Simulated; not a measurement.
Level of theory: DFT PBE, scalar-relativistic, plane waves, PAW. Settings: cutoff 420 eV, Γ-centred meshes spaced at most about 0.3 Å⁻¹, and about 0.25 Å⁻¹ or finer for metals (2π included), Gaussian smearing. No spin polarisation.

Temperature and zero-point effects are left out.

Two forms of MnB5 were relaxed alike.

1.

```cif
data_structure
_symmetry_space_group_name_H-M 'R-3m:H'
_symmetry_Int_Tables_number 166
_cell_length_a 2.9040
_cell_length_b 2.9040
_cell_length_c 17.8535
_cell_angle_alpha 90.000
_cell_angle_beta 90.000
_cell_angle_gamma 120.000
_cell_volume 130.39
loop_
_atom_site_label
_atom_site_type_symbol
_atom_site_symmetry_multiplicity
_atom_site_Wyckoff_symbol
_atom_site_fract_x
_atom_site_fract_y
_atom_site_fract_z
_atom_site_occupancy
Mn1 Mn 3 a 0.00000 0.00000 0.00000 1
B1 B 3 b 0.33333 0.66667 0.16667 1
B2 B 6 c 0.33333 0.66667 0.25671 1
B3 B 6 c 0.00000 0.00000 0.23768 1
```

2.

```cif
data_structure
_symmetry_space_group_name_H-M 'P-6m2'
_symmetry_Int_Tables_number 187
_cell_length_a 3.9892
_cell_length_b 3.9892
_cell_length_c 4.1506
_cell_angle_alpha 90.000
_cell_angle_beta 90.000
_cell_angle_gamma 120.000
_cell_volume 57.20
loop_
_atom_site_label
_atom_site_type_symbol
_atom_site_symmetry_multiplicity
_atom_site_Wyckoff_symbol
_atom_site_fract_x
_atom_site_fract_y
_atom_site_fract_z
_atom_site_occupancy
Mn1 Mn 1 b 0.00000 0.00000 0.50000 1
B1 B 3 k 0.47343 0.52657 0.50000 1
B2 B 2 i 0.66667 0.33333 0.79822 1
```

**Question.** Which would you expect to be lower, and how large is the difference?

**Answer.** Cell 1 is lower, by 199 meV/atom. Cell 1 has space group R-3m (No. 166), 7.2 Å³/atom and no gap on its mesh; cell 2 has space group P-6m2 (No. 187), 9.5 Å³/atom and no gap. Counting B atoms around Mn (those within 1.25 times the shortest such distance or 1.15 times the sum of covalent radii; a plus sign parts nearer from farther groups), cell 1 has Mn 6+6 and cell 2 has Mn 6. Cell 1 holds B–B nets (shortest 1.61 Å); cell 2 holds B–B bonds in all directions (shortest 1.68 Å). The denser one is the lower, and pressure would at first widen the difference. Even the lower one lies +0.12 eV/atom against the reference forms of the elements (uncorrected), so neither is stable at this level. In cell 1, Mn has 6 B at 2.16 Å and 6 B at 2.39 Å; B on a site of symmetry -3m is surrounded by 2 B at 1.61 Å and 6 B at 2.10 Å; B on a site of symmetry 3m has 1 B at 1.61 Å, 3 B at 1.71 Å and 3 Mn at 2.16 Å; 1 more site not described. In cell 2, Mn has 6 B at 2.00 Å; B on a site of symmetry mm2 is surrounded by 2 B at 1.68 Å, 2 B at 1.82 Å and 2 Mn at 2.00 Å; B on a site of symmetry 3m has 1 B at 1.68 Å and 3 B at 1.82 Å. Both come from invented guesses. The lowest form computed is the arrangement of cell 1 with parallel moments up to 1.8 μB (R-3m), 33 meV/atom below it.

A magnetic state wasn't ruled out in cells without spin, among them P-6m2. Cells relaxed within their symmetry can be saddle points. Some candidate types were left out of the draw beforehand, so a known form may be missing.
